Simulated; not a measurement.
**Forms of CdTeSe3: one energy to predict**

These are results of DFT PBE, scalar-relativistic, plane waves, PAW, not measurements. All cells share a 420 eV cutoff and Γ-centred k meshes spaced at most about 0.3 Å⁻¹ (about 0.25 or finer for metals, 2π included). No spin polarisation.

These are static total energies at zero pressure. Rows are sorted by volume; energies count from the lowest form computed. Coordination counts Se atoms around Cd and Te (those within 1.25 times the shortest such distance or 1.15 times the sum of covalent radii; a plus sign parts nearer from farther groups; the shortest distance is added where it is long for a bond).

| row | form | source | atoms | coordination | V (Å³/atom) | gap on mesh (eV) | ΔE (meV/atom) |
| --- | --- | --- | --- | --- | --- | --- | --- |
| 1 | cubic perovskite type, Pm-3m | invented | 5 | Cd 6, Te 12 from 3.7 Å | 27.8 | 0 | 539 |
| 2 | R-3m | invented | 5 | Cd 6, Te 6 from 3.0 Å | 28.6 | 0 | 192 |
| 3 | R32 | invented | 5 | Cd 3, Te 6 | 30.5 | 0 | ? |
| 4 | cubic perovskite type, Pm-3m | invented | 5 | Cd 12 from 3.8 Å, Te 6 | 30.8 | 0 | 380 |
| 5 | P4/mmm | invented | 5 | Cd 12 from 3.8 Å, Te 4 | 31.9 | 0 | 610 |
| 6 | P4mm | invented | 5 | Cd 4, Te 1+4 | 36.9 | 0 | 0 |

The cell of row 3:

```cif
data_structure
_symmetry_space_group_name_H-M 'R32:H'
_symmetry_Int_Tables_number 155
_cell_length_a 7.0403
_cell_length_b 7.0403
_cell_length_c 10.6661
_cell_angle_alpha 90.000
_cell_angle_beta 90.000
_cell_angle_gamma 120.000
_cell_volume 457.85
loop_
_atom_site_label
_atom_site_type_symbol
_atom_site_symmetry_multiplicity
_atom_site_Wyckoff_symbol
_atom_site_fract_x
_atom_site_fract_y
_atom_site_fract_z
_atom_site_occupancy
Cd1 Cd 3 a 0.00000 0.00000 0.00000 1
Te1 Te 3 b 0.33333 0.66667 0.16667 1
Se1 Se 9 d 0.29187 0.33333 0.33333 1
```

**Question.** How far above the lowest form does the open row lie?

**Answer.** 37 meV/atom, which puts it above row 6 and below row 2. Counting Se atoms around Cd and Te, row 3 has Cd 3, Te 6 and the lowest form (row 6) has Cd 4, Te 1+4.

An observed structure of this formula, if there is one, may be missing.

No dispersion correction is applied, so the spacing and binding between layers, chains or molecules are poorly described (P4mm), and this can change margins and order among such cells. Spin–orbit coupling, which can matter for Te, is left out. The zero gap of P4mm, R32, Pm-3m at 30.8 Å³/atom may come from the functional, which often closes small gaps. Cells relaxed within their symmetry can be saddle points. Some types were kept out of the candidates beforehand, so the set may lack a known form.
